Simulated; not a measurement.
Energy ranking of MoW3 structures

Method: DFT PBE, scalar-relativistic, plane waves, PAW. All cells share a 420 eV cutoff and Γ-centred k meshes spaced at most about 0.3 Å⁻¹ (about 0.25 or finer for metals, 2π included). No spin polarisation.

The zero of energy is the elements' standard structures at the same level; no fitted shifts are applied.

These are static total energies at zero pressure. Only the structures computed here compete, so a lower one can exist. For metals, differences of a few meV/atom aren't resolved. These runs have no spin–orbit coupling, which can matter for W.

Invented guesses were relaxed alike, and ends that match in structure were merged. ΔE counts from the first row. Coordination counts all near atoms (those within 1.25 times the shortest distance at each site; a plus sign parts nearer from farther groups; a slash parts the counts of unlike sites). The ends were matched against large subsets of the Crystallography Open Database and the Materials Project, so a missing match doesn't prove that a structure is unreported.

| # | reached from | type and space group | atoms | Å³/atom | coordination | ΔE (meV/atom) | gap on mesh (eV) | in databases | checks |
| --- | --- | --- | --- | --- | --- | --- | --- | --- | --- |
| 1 | Na3As type (Fm-3m) | BiF3 (D0_3), Fm-3m (No. 225) | 4 | 16.0 | Mo 8+6, W 8+6 | 0 | 0.00 | no match | - |
| 2 | Mo and W ordered on fcc sites | P4/mmm (No. 123) | 4 | 16.0 | Mo 8+6, W 8+6 | 1 | 0.00 | no match | no imaginary mode on a 2×2×1 q mesh |
| 3 | Mo and W ordered on bcc sites | P4/mmm (No. 123) | 4 | 16.0 | Mo 8+6, W 8+6 | 2 | 0.00 | no match | no imaginary mode at Γ (other wave vectors untested) |
| 4 | a cell proposed by chemical analogy | P4/nmm (No. 129) | 8 | 16.1 | Mo 8+6, W 8+6 | 7 | 0.00 | no match | - |
| 5 | a cell proposed by chemical analogy | Cmmm (No. 65) | 4 | 16.1 | Mo 8+6, W 8+6 | 10 | 0.00 | no match | - |
| 6 | A15 type (Pm-3n) | A15, Pm-3n (No. 223) | 8 | 16.3 | Mo 12, W 2+12 | 107 | 0.00 | no match | - |
| 7 | TiAl3 (D0_22) type (I4/mmm) | TiAl3 (D0_22), I4/mmm (No. 139) | 4 | 16.4 | Mo 4+8, W 4+8 | 378 | 0.00 | no match | - |
| 8 | Cu3Au (L1_2) type (Pm-3m) | Cu3Au (L1_2), Pm-3m (No. 221) | 4 | 16.3 | Mo 12, W 12 | 478 | 0.00 | no match | - |
| 9 | Na3As type (P6_3/mmc) | Na3As, P6_3/mmc (No. 194) | 8 | 17.2 | Mo 5+6, W 3+6/1+10 | 715 | 0.00 | no match | - |

The first two are tied within the noise. The first: Space group Fm-3m (No. 225), cubic, a = 6.356 Å. Mo is surrounded by 8 W at 2.75 Å and 6 W at 3.18 Å; W on a site of symmetry -43m has 4 Mo at 2.75 Å, 4 W at 2.75 Å and 6 W at 3.18 Å; W on a site of symmetry m-3m has 8 W at 2.75 Å and 6 Mo at 3.18 Å. Its energy over the elements is 0.00 eV/atom. The formation energy is too near zero to say whether this cell lies below the elements. An observed structure of this formula, if there is one, may be missing.

```cif
data_structure
_symmetry_space_group_name_H-M 'Fm-3m'
_symmetry_Int_Tables_number 225
_cell_length_a 6.3560
_cell_length_b 6.3560
_cell_length_c 6.3560
_cell_angle_alpha 90.000
_cell_angle_beta 90.000
_cell_angle_gamma 90.000
_cell_volume 256.78
loop_
_atom_site_label
_atom_site_type_symbol
_atom_site_symmetry_multiplicity
_atom_site_Wyckoff_symbol
_atom_site_fract_x
_atom_site_fract_y
_atom_site_fract_z
_atom_site_occupancy
Mo1 Mo 4 a 0.00000 0.00000 0.00000 1
W1 W 8 c 0.25000 0.25000 0.75000 1
W2 W 4 b 0.50000 0.00000 0.00000 1
```

The second: Space group P4/mmm (No. 123), tetragonal, a = 3.178 Å, c = 6.357 Å. Mo is surrounded by 8 W at 2.75 Å, 4 Mo at 3.18 Å and 2 W at 3.18 Å; around W on a site of symmetry 4mm lie 4 Mo at 2.75 Å, 4 W at 2.76 Å and 6 W at 3.17–3.19 Å; W on a site of symmetry 4/mmm is surrounded by 8 W at 2.76 Å, 4 W at 3.18 Å and 2 Mo at 3.18 Å. Counting all near atoms, the first and the second both have Mo 8+6, W 8+6. Shaken at random and relaxed again, row 2 came back. Shaken at random and relaxed again, row 3 came back. Cells without such a test can be saddle points.
